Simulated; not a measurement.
Computed with DFT PBE, scalar-relativistic, plane waves, PAW. Several structures of Ti2PdS2 from a search were relaxed, and the powder pattern of one of them was computed from 10° to 70° in 2θ (λ = 1.5406 Å).

Cu Kα1 powder pattern (kinematic, no thermal factors).
2θ (°) (relative intensity): 18.97 (1), 27.82 (16), 28.62 (4), 29.45 (13), 33.89 (37), 38.49 (10), 39.76 (65), 40.34 (100), 40.96 (30), 48.15 (26), 48.66 (4), 49.72 (3), 56.53 (12), 57.48 (20), 58.40 (10), 59.26 (4), 64.58 (7), 65.04 (3), 65.46 (2), 65.90 (3), 68.43 (8)

Question: Which structure gives it?
A.

Space group P4/mmm (No. 123). a = 3.204 Å, b = 3.204 Å, c = 9.349 Å, α = 90.00°, β = 90.00°, γ = 90.00°
```json
{"atom": "Ti", "site": "2g", "symmetry": "4mm", "x": "0.0000", "y": "0.0000", "z": "0.8171"}
{"atom": "Pd", "site": "1c", "symmetry": "4/mmm", "x": "0.5000", "y": "0.5000", "z": "0.0000"}
{"atom": "S", "site": "2h", "symmetry": "4mm", "x": "0.5000", "y": "0.5000", "z": "0.7136"}
```

B.

Space group I4/mmm (No. 139). a = 3.282 Å, b = 3.282 Å, c = 14.349 Å, α = 90.00°, β = 90.00°, γ = 90.00°
```
atom  site  symmetry       x       y       z
  Ti    4e       4mm  0.5000  0.5000  0.1199
  Pd    2a     4/mmm  0.0000  0.0000  0.0000
   S    4e       4mm  0.0000  0.0000  0.1764
```

C.

Space group P4/mbm (No. 127). a = 6.844 Å, b = 6.844 Å, c = 3.113 Å, α = 90.00°, β = 90.00°, γ = 90.00°
```json
{"atom": "Ti", "site": "4h", "symmetry": "m.2m", "x": "0.3532", "y": "0.1468", "z": "0.5000"}
{"atom": "Pd", "site": "2a", "symmetry": "4/m..", "x": "0.0000", "y": "0.0000", "z": "0.0000"}
{"atom": "S", "site": "4g", "symmetry": "m.2m", "x": "0.3524", "y": "0.8524", "z": "0.0000"}
```

Answer: A. Its strongest line, at 2θ = 40.34°, has d = λ/(2 sin θ) = 2.234 Å and is the (1 0 3) reflection of the conventional P4/mmm cell with a = 3.204 Å, c = 9.349 Å. The others have their strongest lines at 41.7° (P4/mbm); 41.8° (I4/mmm). In energy it lies 31 meV/atom above the lowest of those shown.

These are computed cells and needn't be stable.

Timing: 3 of the runs behind this (PBE cell relaxation; inputs of 5 to 10 atoms) needed 2.1 to 3 min of wall time each, on one thread of Intel Xeon Platinum 8488C (Sapphire Rapids). Launch command: `dft run input.yaml --threads 1 --pin off --max-ram 2560MiB --backend cpu --events-out ev --progress --plain --runs-dir out`. The hosts were shared with other jobs. The program was a development build.
